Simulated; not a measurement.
## TaSeF, before and after

A trial structure of TaSeF was built thus: random cell by space group and Wyckoff sites (Imm2, No. 44). Lengths were set from tabulated atomic sizes, so they are only a guess.

POSCAR.start

```
Ta Se F
1.0
    -2.45281    2.63648    2.63049
     2.45281   -2.63648    2.63049
     2.45281    2.63648   -2.63049
Ta Se F
1 1 1
Direct
  0.10515 0.60515 0.50000
  0.46535 0.96535 0.50000
  0.82792 0.32792 0.50000
```

Method: DFT PBE, scalar-relativistic, plane waves, PAW. Cutoff 420 eV, Gaussian smearing, Γ-centred meshes. Cell and atoms relax first on a coarse mesh and then on a finer one. In between, the cell is made exact in the group found at 0.06 Å. In metals the finer mesh still leaves noise of several meV/atom or more. The steps can't lower the symmetry of their start. No spin polarisation in the relaxation; trial moments died out in a coarse test.

POSCAR.end

```
Ta Se F
1.0
    -1.58987    2.03939    3.79775
     1.58987   -2.03939    3.79775
     1.58987    2.03939   -3.79775
Ta Se F
1 1 1
Direct
  0.09212 0.59212 0.50000
  0.47471 0.97471 0.50000
  0.83159 0.33159 0.50000
```

The symmetry stays Imm2 (No. 44). The volume per atom shrinks by 27.6 %, from 22.7 to 16.4 Å³. The shortest distance goes from 1.46 Å (Ta–F) to 1.98 Å (Ta–F). The energy falls by about 5.3 eV/atom (the start's value is from the coarse mesh).

For TaSeF, the volume per atom is 16.42 Å³ and the density is 9.40 g/cm³. The energy over the elements is −0.86 eV/atom and the gap on the 18×18×18 mesh of the 3-atom cell is 0 eV (a metal).

Energies over the elements count from the elements' standard structures at the same level (F₂ as a molecule), with no fitted energy shifts. It lies below the elements, which doesn't yet make it stable against other compounds or structures.

The last run used Gaussian smearing of 0.10 eV. These runs have no spin–orbit coupling, which can matter for Ta. The reference form of Se is held partly by dispersion forces, which this level lacks. Symmetry constrained the relaxation, so the result can be a saddle point. In all, the 3 runs took 11 min on 1 thread of Intel(R) Xeon(R) CPU @ 2.80GHz (Skylake/Cascade Lake) (shared host).
